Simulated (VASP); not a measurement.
# Nb (P6_3/mmc) in VASP: notebook

One crystal, Nb, is run at these levels: r2SCAN; tasks: relaxation of cell and atoms.

All numbers are computed with VASP 6.6.1; they aren't measurements. Logs are shortened: lines on timing, memory, paths and dates and some standing lists are left out, and cuts for length are marked.

## 1. Starting point

It takes space group P6_3/mmc (No. 194, hexagonal). The conventional cell has a = 2.908 Å, b = 2.908 Å, c = 4.631 Å, α = 90.00°, β = 90.00°, γ = 120.00°. Nb (site symmetry -6m2) has 12 Nb at 2.86 to 2.91 Å as nearest neighbours.

The cell was built by a generator and needn't be a form met in nature.

## 2. Relaxation of cell and atoms, r2SCAN

INCAR

```
SYSTEM = Nb
  PREC = Accurate
  ENCUT = 600
  EDIFF = 1E-6
  ISMEAR = 1
  SIGMA = 0.1
  LREAL = .False.
  LASPH = .True.
  NELM = 80
  ALGO = Normal
  ISIF = 3
  LWAVE = .False.
  LCHARG = .False.
  METAGGA = R2SCAN
  LMIXTAU = .True.
  IBRION = 2
  NSW = 90
  EDIFFG = -0.01
```

KPOINTS

```
Automatic mesh
0
Gamma
  15 15 8
  0 0 0
```

POSCAR

```
Nb
1.0
    2.9077812200      0.0000000000      0.0000000000
   -1.4538906100      2.5182124100      0.0000000000
    0.0000000000      0.0000000000      4.6306775800
Nb
2
Direct
    0.3333333300      0.6666666700      0.2500000000
    0.6666666700      0.3333333300      0.7500000000
```

Potentials or basis: VASP PAW PBE potentials, release 64 (Nb_sv).

On the command line:

```console
$ cat potpaw_PBE.64/Nb_sv/POTCAR > POTCAR
$ mpirun -np 1 vasp_std > vasp.out
```

OUTCAR:

```text
SYSTEM = Nb
   PREC = Accurate
   ENCUT = 600
   EDIFF = 1E-6
   ISMEAR = 1
   LREAL = .False.
   LASPH = .True.
   NELM = 80
   ISIF = 3
   METAGGA = R2SCAN
   IBRION = 2
   NSW = 90
   EDIFFG = -0.01

 ion  position               nearest neighbor table
   1  0.333  0.667  0.250-   2 2.86   2 2.86   2 2.86   2 2.86   2 2.86   2 2.86
   2  0.667  0.333  0.750-   1 2.86   1 2.86   1 2.86   1 2.86   1 2.86   1 2.86

  LATTYP: Found a hexagonal cell.
 ALAT       =     2.9077812200
 C/A-ratio  =     1.5925123762

  Lattice vectors:

 A1 = (   2.9077812200,   0.0000000000,   0.0000000000)
 A2 = (  -1.4538906100,   2.5182124100,   0.0000000000)
 A3 = (   0.0000000000,   0.0000000000,   4.6306775800)

Analysis of symmetry for initial positions (statically):
=====================================================================
 Subroutine PRICEL returns:
 Original cell was already a primitive cell.

 Routine SETGRP: Setting up the symmetry group for a
 hexagonal supercell.

 Subroutine GETGRP returns: Found 24 space group operations
 (whereof 12 operations were pure point group operations)
 out of a pool of 24 trial point group operations.

The static configuration has the point symmetry D_3d.
 The point group associated with its full space group is D_6h.

Analysis of symmetry for dynamics (positions and initial velocities):
=====================================================================
 Subroutine PRICEL returns:
 Original cell was already a primitive cell.

 Routine SETGRP: Setting up the symmetry group for a
 hexagonal supercell.

 Subroutine GETGRP returns: Found 24 space group operations
 (whereof 12 operations were pure point group operations)
 out of a pool of 24 trial point group operations.

The dynamic configuration has the point symmetry D_3d.
 The point group associated with its full space group is D_6h.

 Subroutine INISYM returns: Found 24 space group operations
 (whereof 12 operations are pure point group operations),
 and found     1 'primitive' translations

----------------------------------------------------------------------------------------

                                     Primitive cell

  volume of cell :      33.9077

  direct lattice vectors                    reciprocal lattice vectors
     2.907781220  0.000000000  0.000000000     0.343904828  0.198553545  0.000000000
    -1.453890610  2.518212410  0.000000000     0.000000000  0.397107089  0.000000000
     0.000000000  0.000000000  4.630677580     0.000000000  0.000000000  0.215951118

  length of vectors
     2.907781220  2.907781224  4.630677580     0.397107090  0.397107089  0.215951118

  position of ions in fractional coordinates (direct lattice)
     0.333333330  0.666666670  0.250000000
     0.666666670  0.333333330  0.750000000

  ion indices of the primitive-cell ions
   primitive index   ion index
                 1           1
                 2           2

----------------------------------------------------------------------------------------

 KPOINTS: Automatic mesh

Automatic generation of k-mesh.
 Grid dimensions read from file:
 generate k-points for:   15   15    8

 Generating k-lattice:

  Cartesian coordinates                     Fractional coordinates (reciprocal lattice)
     0.022926989  0.013236903  0.000000000     0.066666667 -0.000000000  0.000000000
     0.000000000  0.026473806  0.000000000     0.000000000  0.066666667  0.000000000
     0.000000000  0.000000000  0.026993890     0.000000000  0.000000000  0.125000000

  Length of vectors
     0.026473806  0.026473806  0.026993890

  Shift w.r.t. Gamma in fractional coordinates (k-lattice)
     0.000000000  0.000000000  0.000000000

 Subroutine IBZKPT returns following result:
 ===========================================

 Found    135 irreducible k-points:

 Following reciprocal coordinates:
            Coordinates               Weight
  0.000000  0.000000  0.000000      1.000000
  0.066667 -0.000000  0.000000      6.000000
  0.133333  0.000000  0.000000      6.000000
  0.200000 -0.000000  0.000000      6.000000
  0.266667  0.000000  0.000000      6.000000
  0.333333  0.000000  0.000000      6.000000
[... 16 lines left out ...]
  0.333333  0.200000  0.000000     12.000000
  0.400000  0.200000  0.000000      6.000000
 [... further k-points ...]
   k-points           NKPTS =    135   k-points in BZ     NKDIM =    135   number of bands    NBANDS=     17
   number of dos      NEDOS =    301   number of ions     NIONS =      2
   total plane-waves  NPLWV =  23040
   dimension x,y,z NGX =    24 NGY =   24 NGZ =   40
   dimension x,y,z NGXF=    48 NGYF=   48 NGZF=   80
   ions per type =               2
   NGX,Y,Z   is equivalent  to a cutoff of  13.72, 13.72, 14.36 a.u.
   NGXF,Y,Z  is equivalent  to a cutoff of  27.44, 27.44, 28.72 a.u.
 SYSTEM =  Nb
   PREC   = accura    normal or accurate (medium, high low for compatibility)
   ISTART =      0    job   : 0-new  1-cont  2-samecut
   ICHARG =      2    charge: 1-file 2-atom 10-const
   ISPIN  =      1    spin polarized calculation?
   LNONCOLLINEAR =      F non collinear calculations
   LSORBIT =      F    spin-orbit coupling
   LASPH  =      T    aspherical Exc in radial PAW
   ENCUT  =  600.0 eV  44.10 Ry    6.64 a.u.   5.81  5.81  9.25*2*pi/ulx,y,z
   NELM   =     80;   NELMIN=  2; NELMDL= -5     # of ELM steps
   EDIFF  = 0.1E-05   stopping-criterion for ELM
   LREAL  =      F    real-space projection
   EDIFFG = -.1E-01   stopping-criterion for IOM
   NSW    =     90    number of steps for IOM
   IBRION =      2    ionic relax: 0-MD 1-quasi-New 2-CG
   NFREE  =      1    steps in history (QN), initial steepest desc. (CG)
   ISIF   =      3    stress and relaxation
   ISYM   =      2    0-nonsym 1-usesym 2-fastsym
   POTIM  = 0.5000    time-step for ionic-motion
   TEBEG  =    0.0;   TEEND  =   0.0 temperature during run
   PSTRESS=    0.0 pullay stress
   NELECT =      26.0000    total number of electrons
   NUPDOWN=      -1.0000    fix difference up-down
   EMIN   =  10.00;   EMAX   =-10.00  energy-range for DOS
   EFERMI =   0.00;   METHOD = LEGACY
   ISMEAR =     1;   SIGMA  =   0.10  broadening in eV -4-tet -1-fermi 0-gaus
   EFERMI_NEDOS =   21; number of points for ismear=-14 and -15
   IALGO  =     38    algorithm
   IMIX   =      4    mixing-type and parameters
     AMIX     =   0.40;   BMIX     =  1.00
     AMIX_MAG =   1.60;   BMIX_MAG =  1.00
  volume/ion in A,a.u.               =      16.95       114.41
  Fermi-wavevector in a.u.,A,eV,Ry     =   1.498418  2.831600 30.548582  2.245257
  Thomas-Fermi vector in A             =   2.610180
   LORBIT       =      0    0 simple, 1 ext, 2 COOP (PROOUT), +10 PAW based schemes
   METAGGA = R2SCAN    functional components
   LHFCALC =     F    Hartree Fock is set to
   AEXX    =    0.0000 exact exchange contribution
   IVDW    =     0    specifies the selected vdW correction
   LEPSILON=     F    determine dielectric tensor
   LRPA    =     F    only Hartree local field effects (RPA)
 conjugate gradient relaxation of ions
 non-spin polarized calculation
 Methfessel and Paxton  Order N= 1 SIGMA  =   0.10
  energy-cutoff  :      600.00
  volume of cell :       33.91
 maximum number of plane-waves:      1152
 NGX is ok and might be reduce to    24
   NGX = 11   NGY = 11   NGZ = 19

--------------------------------------- Ionic step        1  -------------------------------------------

 number of electron      26.0000001 magnetization

 Free energy of the ion-electron system (eV)
  ---------------------------------------------------
  ext. energy  EPLUGINS =         0.00000000
  ---------------------------------------------------
  free energy    TOTEN  =       -48.74178273 eV

  energy without entropy =      -48.74184713  energy(sigma->0) =      -48.74180420

------------------------ aborting loop because EDIFF is reached ----------------------------------------

  FORCE on cell =-STRESS in cart. coord.  units (eV):
  Direction    XX          YY          ZZ          XY          YZ          ZX
  --------------------------------------------------------------------------------------
  -------------------------------------------------------------------------------------
  Total        3.0586991      3.0586991      4.9552110      0.0000000      0.0000000      0.0000000
  in kB      144.5269071    144.5269077    234.1391875      0.0000000      0.0000000      0.0000000
  external PRESSURE =     174.3976674 kB  Pullay stress =       0.0000000 kB
[... 21 lines left out ...]
  energy  without entropy=      -48.7418471336  energy(sigma->0) =      -48.74180420

--------------------------------------- Ionic step        2  -------------------------------------------

 number of electron      26.0000001 magnetization

 E-fermi :   9.0586     XC(G=0): -12.5219

 val. band max:        9.0572076743   @ k =   0.0667  -0.0000   0.1250
 cond. band min:       9.0612088358   @ k =   0.0667  -0.0000   0.3750
 fundamental gap:      0.0040011614
 Fermi energy:         9.0586199341

 k-point     1 :       0.0000    0.0000    0.0000
  band No.  band energies     occupation
      1     -47.8508      2.00000
      2     -47.7470      2.00000
      3     -23.4557      2.00000
      4     -22.8137      2.00000
      5     -22.8137      2.00000
      6     -22.7221      2.00000
[... 9 lines left out ...]
     16       9.8088     -0.00000
     17      10.7493     -0.00000
[... 443 lines left out ...]
      1     -47.7240      2.00000
      2     -47.7030      2.00000
      3     -23.3720      2.00000
      4     -23.2620      2.00000
      5     -23.1139      2.00000
      6     -23.0668      2.00000
[... 9 lines left out ...]
     16      12.1805      0.00000
     17      12.7042      0.00000

 [... further k-points ...]

------------------------ aborting loop because EDIFF is reached ----------------------------------------

  FORCE on cell =-STRESS in cart. coord.  units (eV):
  Direction    XX          YY          ZZ          XY          YZ          ZX
  --------------------------------------------------------------------------------------
  -------------------------------------------------------------------------------------
  Total       -6.4549731     -6.4549732     -4.0518707     -0.0000000      0.0000000     -0.0000000
  in kB     -236.2879519   -236.2879529   -148.3210249     -0.0000000      0.0000000     -0.0000000
  external PRESSURE =    -206.9656432 kB  Pullay stress =       0.0000000 kB
[... 53 lines left out ...]
  FREE ENERGIE OF THE ION-ELECTRON SYSTEM (eV)
  ---------------------------------------------------
  free  energy   TOTEN  =       -48.9199888685 eV

  energy  without entropy=      -48.9194393086  energy(sigma->0) =      -48.91980568

[... ionic steps 4 to 9 ...]

--------------------------------------- Ionic step       10  -------------------------------------------

 number of electron      25.9999999 magnetization

------------------------ aborting loop because EDIFF is reached ----------------------------------------

  FORCE on cell =-STRESS in cart. coord.  units (eV):
  Direction    XX          YY          ZZ          XY          YZ          ZX
  --------------------------------------------------------------------------------------
  -------------------------------------------------------------------------------------
  Total        0.4539807      0.4539807      0.3296716      0.0000000     -0.0000000      0.0000000
  in kB       19.8303215     19.8303216     14.4003796      0.0000000     -0.0000000      0.0000000
  external PRESSURE =      18.0203409 kB  Pullay stress =       0.0000000 kB
[... 57 lines left out ...]
  energy  without entropy=      -49.0672464970  energy(sigma->0) =      -49.06651674

--------------------------------------- Ionic step       12  -------------------------------------------

 number of electron      26.0000000 magnetization

 Free energy of the ion-electron system (eV)
  ---------------------------------------------------
  ext. energy  EPLUGINS =         0.00000000
  ---------------------------------------------------
  free energy    TOTEN  =       -49.06621031 eV

  energy without entropy =      -49.06725296  energy(sigma->0) =      -49.06655786

 E-fermi :  11.1393     XC(G=0): -13.4345

 val. band max:       11.1314737637   @ k =   0.4000   0.1333   0.3750
 cond. band min:      11.1421684698   @ k =   0.0000   0.0000   0.1250
 fundamental gap:      0.0106947061
 Fermi energy:        11.1393278210

 k-point     1 :       0.0000    0.0000    0.0000
  band No.  band energies     occupation
      1     -45.4259      2.00000
      2     -45.2874      2.00000
      3     -21.2261      2.00000
      4     -20.2239      2.00000
      5     -19.9844      2.00000
      6     -19.9844      2.00000
[... 9 lines left out ...]
     16      11.9863     -0.00000
     17      13.9991      0.00000
[... 443 lines left out ...]
      1     -45.1226      2.00000
      2     -45.0949      2.00000
      3     -21.2506      2.00000
      4     -21.1213      2.00000
      5     -20.6561      2.00000
      6     -20.5845      2.00000
[... 9 lines left out ...]
     16      14.7218      0.00000
     17      14.8477      0.00000

 [... further k-points ...]

------------------------ aborting loop because EDIFF is reached ----------------------------------------

  FORCE on cell =-STRESS in cart. coord.  units (eV):
  Direction    XX          YY          ZZ          XY          YZ          ZX
  --------------------------------------------------------------------------------------
  -------------------------------------------------------------------------------------
  Total       -0.0036998     -0.0036998      0.0025432      0.0000000     -0.0000000      0.0000000
  in kB       -0.1599339     -0.1599339      0.1099367      0.0000000     -0.0000000      0.0000000
  external PRESSURE =      -0.0699770 kB  Pullay stress =       0.0000000 kB
[... 17 lines left out ...]
  FREE ENERGIE OF THE ION-ELECTRON SYSTEM (eV)
  ---------------------------------------------------
  free  energy   TOTEN  =       -49.0662103118 eV

  energy  without entropy=      -49.0672529581  energy(sigma->0) =      -49.06655786

 reached required accuracy - stopping structural energy minimisation
```

Run time: 19 min. Hardware: 1 thread of Intel Xeon 6975P-C (Granite Rapids), shared host; peak memory 0.24 GiB.

Results:

| Item | Value |
| --- | --- |
| Free energy | -49.0662 eV |
| Relaxed volume | 18.53 Å³/atom |
| Relaxed cell | a = 2.859 Å, b = 2.859 Å, c = 5.236 Å, α = 90.00°, β = 90.00°, γ = 120.00° |
| Space group after relaxing (to 0.05 Å) | P6_3/mmc (No. 194) |
| Energy gained by relaxing | 162.2 meV/atom |
| Ionic steps | 12 |
| Pressure after relaxing | 0.0 GPa |
| Band gap on the k mesh | none (metal or under the smearing width) |

Step by step:
```tsv
step	energy change (eV)	largest force (eV/Å)	pressure (GPa)	volume (Å³)
1	0.0000	0.0000	17.44	33.91
2	0.2736	0.0000	-20.70	43.77
3	-0.1782	0.0000	-1.75	37.43
4	-0.1786	0.0000	-1.09	37.28
5	-0.2524	0.0000	-1.12	37.31
6	-0.3209	0.0000	-1.06	37.27
7	-0.3235	0.0000	-0.67	37.23
8	-0.3240	0.0000	-0.81	37.24
9	-0.3239	0.0000	-0.77	37.24
10	-0.3222	0.0000	1.80	36.68
11	-0.3244	0.0000	0.01	37.07
12	-0.3244	0.0000	-0.01	37.06
```

Final structure:
```cif
data_structure
_symmetry_space_group_name_H-M 'P 1'
_symmetry_Int_Tables_number 1
_cell_length_a 2.8589
_cell_length_b 2.8589
_cell_length_c 5.2362
_cell_angle_alpha 90.000
_cell_angle_beta 90.000
_cell_angle_gamma 120.000
_cell_volume 37.06
loop_
_atom_site_label
_atom_site_type_symbol
_atom_site_fract_x
_atom_site_fract_y
_atom_site_fract_z
_atom_site_occupancy
Nb1 Nb 0.33333 0.66667 0.25000 1
Nb2 Nb 0.66667 0.33333 0.75000 1
```

Caveat: the PAW data sets were made with another functional, which shifts forces and pressure a little.

[end of part 1 of 2]
